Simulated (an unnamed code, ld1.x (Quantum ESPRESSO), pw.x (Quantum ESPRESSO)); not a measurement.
From atom to crystal: TM potential for Pa (Z = 91)

ld1.x (Quantum ESPRESSO) 7.5 input, shortened:

```
&input
   title='Pa', zed=91., rel=1, dft='PBE', iswitch=3,
   config='[Rn] 5f2 6d1 7s2 7p0'
 /
 &inputp
   pseudotype=2, tm=.true., lloc=1,
   nlcc=.true., new_core_ps=.true.
 /
4
7S  1  0   2.00   0.00  3.90  3.90  0.0
6D  3  2   1.00   0.00  2.35  2.35  0.0
5F  4  3   2.00   0.00  1.80  1.80  0.0
7P  2  1   0.00   0.00  4.20  4.20  0.0
 &test
   configts(1)='5f2 6d1 7s2 7p0'
 /
```

Atomic tests: cutoffs needed: 80 Ry and 90 Ry (the cutoffs (Ry, on a coarse ladder) from which the occupation-weighted sum of valence levels, in a spherical-Bessel basis at the reference potential, stays within 10 and 1 mRy of its value at 400 Ry); ghost test: no extra level below or beside the all-electron valence levels (s, d, f, p tested) (spherical-Bessel basis up to 400 Ry, 20 bohr box); configuration tests: 3 of 7 tests not solved or not reliable.

Crystal test: bcc Pa in pw.x 7.5, no spin, 13³ k-points, Fermi–Dirac smearing 0.01 Ry, cutoffs 110/440 Ry. The reference is all-electron LAPW (unnamed code) with the same functional, mesh and smearing; V0 and B0 come from Birch–Murnaghan fits to the pressures at five volumes. Errors are pseudo minus all-electron; Δ is the rms difference of the E(V) curves that follow from these fits, minima aligned, over ±6 % about the mean V0. Mesh and smearing are coarse, so the numbers serve the comparison and aren't converged zero-temperature values; the lattice is a test structure that the element need not adopt.

```json
{"V (Å³/atom)": "23.947", "P all-electron (GPa)": "4.08", "P pseudo (GPa)": "47.88"}
{"V (Å³/atom)": "24.577", "P all-electron (GPa)": "1.51", "P pseudo (GPa)": "41.28"}
{"V (Å³/atom)": "25.207", "P all-electron (GPa)": "-0.78", "P pseudo (GPa)": "35.41"}
{"V (Å³/atom)": "25.837", "P all-electron (GPa)": "-2.81", "P pseudo (GPa)": "30.20"}
{"V (Å³/atom)": "26.467", "P all-electron (GPa)": "-4.60", "P pseudo (GPa)": "25.55"}
```

All-electron: a0 = 3.683 Å (V0 = 24.98 Å³/atom), B0 = 88.9 GPa.

Pseudopotential: mean pressure error (GPa): +36.58. The pressure does not cross zero within the volumes sampled, so no fit is given. The largest radius (4.20 bohr) exceeds half the bond length (3.02 bohr), so the spheres overlap, which is one possible source of error among others. This is a poor potential for the solid. Atomic configuration tests: 3 of 7 tests not solved or not reliable. The logarithmic derivative shows an extra or strongly shifted pseudo pole above the reference energy (s near 1.18 Ry).

Problem. At the middle volume, how do free energy and pressure move when the wave cutoff is lowered (ecutrho kept at four times it)?

Solution.

```
cutoff (Ry)  shift of F (meV/atom)  shift of P (GPa)
         50                +2374.7            -43.61
         66                 +327.4            -12.71
         88                   +6.1             -0.51
```

Input at the middle volume:

```
&control
  calculation='scf', prefix='x', pseudo_dir='./', outdir='./tmp', tstress=.true., disk_io='none'
/
&system
  ibrav=0, nat=1, ntyp=1, ecutwfc=110, ecutrho=440, nbnd=9,
  occupations='smearing', smearing='fd', degauss=0.01
/
&electrons
  conv_thr=1e-09, mixing_beta=0.4, electron_maxstep=70
/
ATOMIC_SPECIES
Pa 1.0 Pa.UPF
CELL_PARAMETERS angstrom
  -1.84708575 1.84708575 1.84708575
  1.84708575 -1.84708575 1.84708575
  1.84708575 1.84708575 -1.84708575
ATOMIC_POSITIONS crystal
Pa 0.0000 0.0000 0.0000
K_POINTS automatic
13 13 13 0 0 0
```

```bash
pw.x < Pa.scf.in > Pa.scf.out
```

Lines of the output:

```
Message from routine setup:
     using ibrav=0 with symmetry is DISCOURAGED, use correct ibrav instead
     lattice parameter (alat)  =       6.0457  a.u.
     unit-cell volume          =     170.1053 (a.u.)^3
     number of electrons       =         5.00
     number of Kohn-Sham states=            9
     kinetic-energy cutoff     =     110.0000  Ry
     charge density cutoff     =     440.0000  Ry
     scf convergence threshold =      1.0E-09
     Exchange-correlation= PBE
     number of k points=    84  Fermi-Dirac smearing, width (Ry)=  0.0100
     iteration #  1     ecut=   110.00 Ry     beta= 0.40
     total energy              =     -21.46813473 Ry
     estimated scf accuracy    <       0.27803998 Ry
     iteration #  2     ecut=   110.00 Ry     beta= 0.40
     total energy              =     -21.50256228 Ry
     estimated scf accuracy    <       0.00696297 Ry
     iteration #  3     ecut=   110.00 Ry     beta= 0.40
     total energy              =     -21.51088190 Ry
     estimated scf accuracy    <       0.00472573 Ry
     iteration #  4     ecut=   110.00 Ry     beta= 0.40
     total energy              =     -21.51123202 Ry
     estimated scf accuracy    <       0.00840479 Ry
     iteration #  5     ecut=   110.00 Ry     beta= 0.40
     total energy              =     -21.51303052 Ry
     estimated scf accuracy    <       0.00000547 Ry
     iteration #  6     ecut=   110.00 Ry     beta= 0.40
     c_bands:  1 eigenvalues not converged
     c_bands:  2 eigenvalues not converged
     total energy              =     -21.51316546 Ry
     estimated scf accuracy    <       0.00007255 Ry
     iteration #  7     ecut=   110.00 Ry     beta= 0.40
     total energy              =     -21.51245753 Ry
     estimated scf accuracy    <       0.00135038 Ry
     iteration #  8     ecut=   110.00 Ry     beta= 0.40
     total energy              =     -21.51411450 Ry
     estimated scf accuracy    <       0.00780328 Ry
     [... 6 iterations left out ...]
     iteration # 15     ecut=   110.00 Ry     beta= 0.40
     total energy              =     -21.51315462 Ry
     estimated scf accuracy    <       0.00000040 Ry
     iteration # 16     ecut=   110.00 Ry     beta= 0.40
     total energy              =     -21.51315479 Ry
     estimated scf accuracy    <          4.8E-09 Ry
     iteration # 17     ecut=   110.00 Ry     beta= 0.40
     total energy              =     -21.51315512 Ry
     estimated scf accuracy    <       0.00000036 Ry
     iteration # 18     ecut=   110.00 Ry     beta= 0.40
     total energy              =     -21.51315398 Ry
     estimated scf accuracy    <       0.00000148 Ry
     iteration # 19     ecut=   110.00 Ry     beta= 0.40
     total energy              =     -21.51315418 Ry
     estimated scf accuracy    <       0.00000274 Ry
     iteration # 20     ecut=   110.00 Ry     beta= 0.40
     total energy              =     -21.51315475 Ry
     estimated scf accuracy    <          3.6E-09 Ry
     iteration # 21     ecut=   110.00 Ry     beta= 0.40
     total energy              =     -21.51315475 Ry
     estimated scf accuracy    <          4.6E-09 Ry
     iteration # 22     ecut=   110.00 Ry     beta= 0.40
     the Fermi energy is    11.3092 ev
!    total energy              =     -21.51315475 Ry
     estimated scf accuracy    <          2.2E-10 Ry
     smearing contrib. (-TS)   =      -0.01352668 Ry
     The total energy is F=E-TS. E is the sum of the following terms:
     one-electron contribution =       8.43648819 Ry
     hartree contribution      =       0.16943485 Ry
     xc contribution           =     -17.07286296 Ry
     ewald contribution        =     -13.03268816 Ry
     convergence has been achieved in  22 iterations
          total   stress  (Ry/bohr**3)                   (kbar)     P=      354.14
     Message from routine punch:
     Nothing written, as per user request (disk_io='none')
```

The run at the middle volume (84 k-points, 22 iterations) took about 1.9 min on one core of a shared host (Neoverse-V1, 32 threads, 247 GiB, load 12).
